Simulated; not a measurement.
All numbers below come from DFT PBE, scalar-relativistic, plane waves, PAW. Settings: cutoff 420 eV, Γ-centred meshes spaced at most about 0.3 Å⁻¹, and about 0.25 Å⁻¹ or finer for metals (2π included), Gaussian smearing. No spin polarisation.

Temperature and zero-point effects are left out.

Compare these two cells of SiPd₃Pt, each relaxed at this level.

A.

```cif
data_structure
_symmetry_space_group_name_H-M 'Pm-3m'
_symmetry_Int_Tables_number 221
_cell_length_a 4.4475
_cell_length_b 4.4475
_cell_length_c 4.4475
_cell_angle_alpha 90.000
_cell_angle_beta 90.000
_cell_angle_gamma 90.000
_cell_volume 87.97
loop_
_atom_site_label
_atom_site_type_symbol
_atom_site_symmetry_multiplicity
_atom_site_Wyckoff_symbol
_atom_site_fract_x
_atom_site_fract_y
_atom_site_fract_z
_atom_site_occupancy
Si1 Si 1 b 0.50000 0.50000 0.50000 1
Pd1 Pd 3 c 0.00000 0.50000 0.50000 1
Pt1 Pt 1 a 0.00000 0.00000 0.00000 1
```

B.

```cif
data_structure
_symmetry_space_group_name_H-M 'P6/mmm'
_symmetry_Int_Tables_number 191
_cell_length_a 5.1627
_cell_length_b 5.1627
_cell_length_c 4.4855
_cell_angle_alpha 90.000
_cell_angle_beta 90.000
_cell_angle_gamma 120.000
_cell_volume 103.54
loop_
_atom_site_label
_atom_site_type_symbol
_atom_site_symmetry_multiplicity
_atom_site_Wyckoff_symbol
_atom_site_fract_x
_atom_site_fract_y
_atom_site_fract_z
_atom_site_occupancy
Si1 Si 1 a 0.00000 0.00000 0.00000 1
Pd1 Pd 3 f 0.50000 0.00000 0.00000 1
Pt1 Pt 1 b 0.00000 0.00000 0.50000 1
```

Question: Which is lower in energy, and by how much?

Answer: A is lower, by 102 meV/atom. A has the antiperovskite type, space group Pm-3m (No. 221), 17.6 Å³/atom and no gap on its mesh; B has space group P6/mmm (No. 191), 20.7 Å³/atom and no gap. Counting Pd or Pt atoms around Si (for each partner element, those within 1.25 times its shortest distance or 1.15 times the sum of covalent radii, where it is the nearest in units of that sum or under 1.3; a plus sign parts groups by distance over the sum of covalent radii), A has Si 6 and B has Si 2+6. The denser one is the lower, and pressure would at first widen the difference. Even the lower one lies +0.23 eV/atom against the reference forms of the elements (uncorrected), so neither is stable at this level. Both come from invented guesses.

Spin–orbit coupling, which can matter for Pt, is left out. Cells relaxed within their symmetry can be saddle points.
